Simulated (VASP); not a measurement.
# SnS2 (1T (CdI2) bulk): gaps by functional in VASP

```
Sn S
1.0
     3.66075    0.00000    0.00000
    -1.83038    3.17031    0.00000
     0.00000    0.00000    5.96178
Sn S
1 2
Direct
  0.00000 0.00000 0.00000
  0.33333 0.66667 0.24559
  0.66667 0.33333 0.75441
```

All runs share this cell. Band v is the last that the valence electrons fill when counted band by band, and c is the next. A negative gap between them is a band overlap, as in a metal.

```json
{"level": "PBE", "gap (eV)": "1.47", "least direct gap (eV)": "1.92", "pressure (GPa)": "3.0"}
{"level": "LDA", "gap (eV)": "1.30", "least direct gap (eV)": "1.74", "pressure (GPa)": "-1.7"}
{"level": "PBEsol", "gap (eV)": "1.38", "least direct gap (eV)": "1.83", "pressure (GPa)": "0.1"}
```

Timing: 3 timed runs behind this (inputs of 3 atoms) took 78 to 82 s of wall time each, on one MPI rank of Intel Xeon Platinum 8488C. The hosts were shared with other jobs.
